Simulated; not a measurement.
The calculation used DFT PBE, scalar-relativistic, plane waves, PAW. All cells share a 420 eV cutoff and Γ-centred k meshes spaced at most about 0.3 Å⁻¹ (about 0.25 or finer for metals, 2π included). No spin polarisation.

Each guess is relaxed in cell and atoms at zero pressure, on a coarse mesh first where it starts far from rest and then on a converged one. The steps can't lower the symmetry of the start, but it can rise. Energies are static (0 K, no zero-point motion).

Two unrelaxed guesses for Al2RuN3:

A. (collinear spin from parallel moments)

```
CELL_PARAMETERS angstrom
2.38548 1.37726 3.77175
-2.38548 1.37726 3.77175
0.00000 -2.75451 3.77175
ATOMIC_POSITIONS crystal
Al 0.62547 0.62547 0.62547
Al 0.37453 0.37453 0.37453
Ru 0.00000 0.00000 0.00000
N 0.00000 0.50000 0.00000
N 0.50000 0.00000 0.00000
N 0.00000 0.00000 0.50000
```

B. (collinear spin from parallel moments)

```
CELL_PARAMETERS angstrom
3.16755 0.00000 0.00000
0.00000 3.16755 0.00000
0.00000 0.00000 6.94856
ATOMIC_POSITIONS crystal
Al 0.00000 0.50000 0.73723
Al 0.50000 0.00000 0.26277
Ru 0.00000 0.00000 0.00000
N 0.50000 0.50000 0.00000
N 0.00000 0.50000 0.37740
N 0.50000 0.00000 0.62260
```

Question: Where do they end, and which end is lower?

Answer: B ends lower, by 0.61 eV/atom. A: R-3m at 12.4 Å³/atom → R-3m at 11.2 Å³/atom; B: P-4m2 at 11.6 Å³/atom → P-4m2 at 12.2 Å³/atom. Counting N atoms around Al and Ru (those within 1.25 times the shortest such distance or 1.15 times the sum of covalent radii, 1.27 where that leaves under three), the end of A has Al 3, Ru 6 and the end of B has Al 5, Ru 4. End of A. Conventional cell: a = 5.538 Å, c = 7.624 Å. Al is surrounded by 3 N at 1.99 Å and 1 Ru at 2.46 Å; Ru has 6 N at 2.04 Å and 2 Al at 2.46 Å; around N lie 2 Al at 1.99 Å and 2 Ru at 2.04 Å. End of B. Conventional cell: a = 2.786 Å, c = 9.397 Å. Al has 4 N at 1.97 Å and 1 N at 2.09 Å; around Ru lie 4 N at 1.97 Å; N on a site of symmetry -4m2 has 4 Ru at 1.97 Å; 1 more site not described.

Cells without such a test can be saddle points. Shaken at random and relaxed again, the end of A falls into a cell with space group P1 (No. 1), 0.62 eV/atom lower and the lowest form computed, so it is a saddle point or a shallow minimum. Weakly bound directions are ill-defined at this level, which has no dispersion term (P-4m2), and this can change margins and order among such cells. Some types were kept out of the candidates beforehand, so the set may lack a known form.
